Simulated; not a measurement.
Input

```yaml
crystal:
  lattice:
    - [-3.1236237252, 3.1231348094, 1.2023343575]
    - [3.1231348094, -3.1236237252, 1.2023343575]
    - [1.7480077364, 1.7480077364, -1.2032298077]
  atoms:
    - { symbol: V, position: [6.6417e-06, 0.9999933583, 1.0] }
    - { symbol: V, position: [0.7499933583, 0.2500066417, 0.5] }
hamiltonian:
  xc: pbesol
  pseudopotentials:
    kind: paw
    paw:
      V: "pseudopotentials/V.paw"
basis:
  ecutwfc: 420
  fft_grid_basis: typed
kpoints:
  mp_grid: { grid: [24, 24, 21], shift: [0, 0, 0] }
magnetization:
  spin_polarized: false
scf:
  occupations: { method: fermi_dirac, width: 0.1 }
output:
  write_density: true
  write_potential: true
  elf: true
  volumetric_format: npy
```

Output

```
Warning: the record states the generating functional pbe (its physics header spells it `PBE`), which answers neither for hamiltonian.xc's functional nor for the pbesol family's — results may be inconsistent (PPs are generated against a specific XC)
Engine: dft, aarch64-unknown-linux-gnu
Pseudopotentials: kind: paw
Pseudopotential: V, paw, valence charge 13, recommended cutoff 420 eV (normal) 
Functional definition: PBEsol
  exchange = pbesol_x
  correlation = pbesol_c
Crystal: 2 atoms, lattice volume = 26.254 Å³
Basis set: ecut = 420 eV, 523 PW (Γ)
Bands: 17, of which v1, the nominal top of the filled ones, is band 13 counted from 1 (12 counted from 0)
Symmetry: 4 space group operations
Space group: C2/c (ITA 15), of the structure as read, at distance tolerance 3.0e-5 Å
k-points: 3157 of 12096
Non-local potential: V, projectors of the file, l = 0: 3, l = 1: 2, l = 2: 3, l = 3: 1
PAW form: soft (Blöchl's): semilocal exchange-correlation on the pseudo side does not see the compensation charge
PAW frozen core: V, regenerated for the run's functional, and the local potential with it (the file was generated under x = pbe(κ = 0.804, μ = 0.2195149727645171), c = pbe(β = 0.06672455060314922))
PAW one-centre angular grid: V, 590 points (default); XC on 64 Gauss nodes
Initial density: superposition of atomic densities (neutral atoms: chi_scale 0, normalization atom), corrected by the library's trained network
Initial wavefunctions: pseudopotential atomic-orbital guess
Functional: x = pbesol(κ = 0.804, μ = 0.12345679012345678), c = pbesol(β = 0.046)
SCF iter   1: F=—  HF=-5770.403785 eV  |F-HF|=—  |Δ(HF+E_count)|=         —  Δρ=7.45e-3  dr2=8.83e-3  ethr=1.77e-3  ⟨swp⟩=3.9  Hψ=196722  notcnv=0
SCF iter   2: F=—  HF=-5770.401473 eV  |F-HF|=—  |Δ(HF+E_count)|=   2.31e-3  Δρ=2.85e-3  dr2=1.26e-3  ethr=3.40e-5  ⟨swp⟩=2.4  Hψ=104335  notcnv=0
SCF iter   3: F=—  HF=-5770.401203 eV  |F-HF|=—  |Δ(HF+E_count)|=   2.70e-4  Δρ=4.54e-4  dr2=1.93e-5  ethr=4.84e-6  ⟨swp⟩=2.4  Hψ=82295  notcnv=0
SCF iter   4: F=—  HF=-5770.401207 eV  |F-HF|=—  |Δ(HF+E_count)|=   3.59e-6  Δρ=1.03e-4  dr2=1.77e-6  ethr=7.41e-8  ⟨swp⟩=2.0  Hψ=95365  notcnv=0
SCF iter   5: F=—  HF=-5770.401207 eV  |F-HF|=—  |Δ(HF+E_count)|=   2.56e-7  Δρ=2.27e-5  dr2=1.15e-7  ethr=6.80e-9  ⟨swp⟩=2.2  Hψ=76275  notcnv=0
SCF iter   6: F=—  HF=-5770.401207 eV  |F-HF|=—  |Δ(HF+E_count)|=   1.19e-7  Δρ=1.88e-5  dr2=3.68e-7  ethr=3.85e-10  ⟨swp⟩=3.0  Hψ=153756  notcnv=0
SCF iter   7: F=-5770.401207 eV  HF=-5770.401207 eV  |F-HF|=2.51e-10  |Δ(HF+E_count)|=   9.78e-8  Δρ=1.30e-6  dr2=3.88e-10  ethr=3.85e-10  ⟨swp⟩=1.0  Hψ=144955  notcnv=0
SCF 1 converged in 7 iterations: F = -5770.401207 eV  dr2 = 3.88e-10
SCF converged after 7 iterations
Free energy (F): -5770.401207 eV
Harris-Foulkes:  -5770.401207 eV  (|F-HF|=2.51e-10)
Internal energy: -5770.315550 eV  (E = F + TS)
E sigma→0 (E₀):  -5770.358378 eV
Entropy (-TS):   -0.085657 eV (-42.828 meV/atom)
Fermi energy:    17.059587 eV
--- Per-component energies (eV) ---
  E_band       = -276.425401
  E_kinetic    = 674.607840
  E_local      = -1767.064599  (includes V_loc(G=0)·N_el)
  E_nonlocal   = -87.134816
  E_hartree    = 814.676700
  E_xc         = -259.482516
  E_vxc        = -330.431366  (∫ρ·V_xc dr)
  E_paw        = -2173.446637  (= ΣΔE_a)
  E_vpaw       = -395.757254  (= ΣTr[D̂ρ^β])
  E_aug_tail   = 0.000507  (compensation charges beyond the density's cutoff)
  E_ewald      = -2972.771386
  E_core_change = 0.299358  (= ΣΔE_core)
  E_smearing   = -0.085657  (= −TS)
  E_closure    = 0.000000  (closes the sum)
  Σ components = -5770.401207   (vs F -5770.401207, Δ=0.00e0)
--- Band table (eV; the first three rows and the last of 3157) ---
  k-point 0: bands = ["-46.5358", "-46.3479", "-20.8960", "-20.1550", "-19.9689", "-19.9549", "-19.6474", "-19.6450", "10.2582", "13.6915", "16.2677", "16.2835", "17.7531", "17.7671", "17.8108", "18.9859", "18.9876"]
  k-point 1: bands = ["-46.5328", "-46.3469", "-20.8893", "-20.1674", "-19.9836", "-19.9590", "-19.6486", "-19.6467", "10.3267", "13.7512", "16.2338", "16.2646", "17.6676", "17.7031", "17.7942", "19.0199", "19.0199"]
  k-point 2: bands = ["-46.5239", "-46.3442", "-20.8694", "-20.2033", "-20.0264", "-19.9711", "-19.6523", "-19.6516", "10.5289", "13.9255", "16.1369", "16.2077", "17.3284", "17.5590", "17.8803", "19.1171", "19.1197"]
  k-point 3156: bands = ["-46.3521", "-46.3521", "-20.8385", "-20.8385", "-20.1549", "-20.1549", "-19.7261", "-19.7261", "13.5986", "13.5986", "15.3104", "15.3106", "18.1320", "18.1321", "19.6469", "19.6473", "20.6393"]
```

The run behind this (2 atoms in its input) took 60 s (wall time) on 2 threads of Arm Neoverse V1. The host was shared with other jobs. The program was a development build.
